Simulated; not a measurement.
Crystal: ZrAs.

```
Zr As
1.0
     2.94855    0.00000    0.00000
    -1.47428    2.55352    0.00000
     0.00000    0.00000    5.81008
Zr As
1 1
Cartesian
  0.0000 0.0000 2.2580
  0.0000 0.0000 5.7292
```

The cell was built by a generator and needn't be a form met in nature.

| Property | Result |
| --- | --- |
| Program | unnamed code |
| Task | relaxation of cell and atoms |
| Functional | revPBE |
| Dispersion | D4 |
| Potentials or basis | built-in PAW |
| Cutoff | 420 eV (not typed: the program's choice for these potentials) |
| k mesh | 10 × 10 × 5 |
| Occupations | fermi-dirac, width 0.05 eV |
| Spin | no spin polarisation |

At the start: volume 21.87 Å³/atom.

**Question.** How do energy, volume and symmetry change on relaxing?

**Answer.** It ends after 8 steps and the volume is 21.99 Å³/atom (+0.6 %); space group P6/mmm (No. 191, to 0.05 Å).

The path:
| step | energy change (eV) | largest force (eV/Å) | volume (Å³) |
| --- | --- | --- | --- |
| 1 | 0.0000 | 5.0107 | 43.75 |
| 2 | -1.0312 | 0.9874 | 44.67 |
| 3 | -1.2184 | 0.1387 | 43.10 |
| 4 | -1.2268 | 0.0764 | 44.39 |
| 5 | -1.2277 | 0.0389 | 44.12 |
| 6 | -1.2281 | 0.0009 | 43.98 |
| 7 | -1.2281 | 0.0001 | 43.99 |
| 8 | -1.2283 | 0.0000 | 43.99 |

Final structure:
```
Zr As
1.0
     3.07467    0.00000    0.00000
    -1.53734    2.66274    0.00000
     0.00000    0.00000    5.37279
Zr As
1 1
Direct
  0.00000 0.00000 0.43736
  0.00000 0.00000 0.93736
```

Caveat: the plane-wave basis is chosen anew once the cell has moved, so the energies of steps on either side of that aren't comparable; the PAW data sets come from PBE, with cores solved anew for the run's functional, which leaves a small shift of forces and pressure.

The revPBE+D4 cell relaxation behind this (2 atoms in its input) needed 16 s on 2 threads of Arm Neoverse V2, with a peak memory of 0.36 GiB. The command was `dft run input.yaml --threads 2 --pin off --max-ram 5632MiB --backend cpu --events-out ev --progress --plain --runs-dir out`. The host was shared, so the time is rough. The program was a development build.
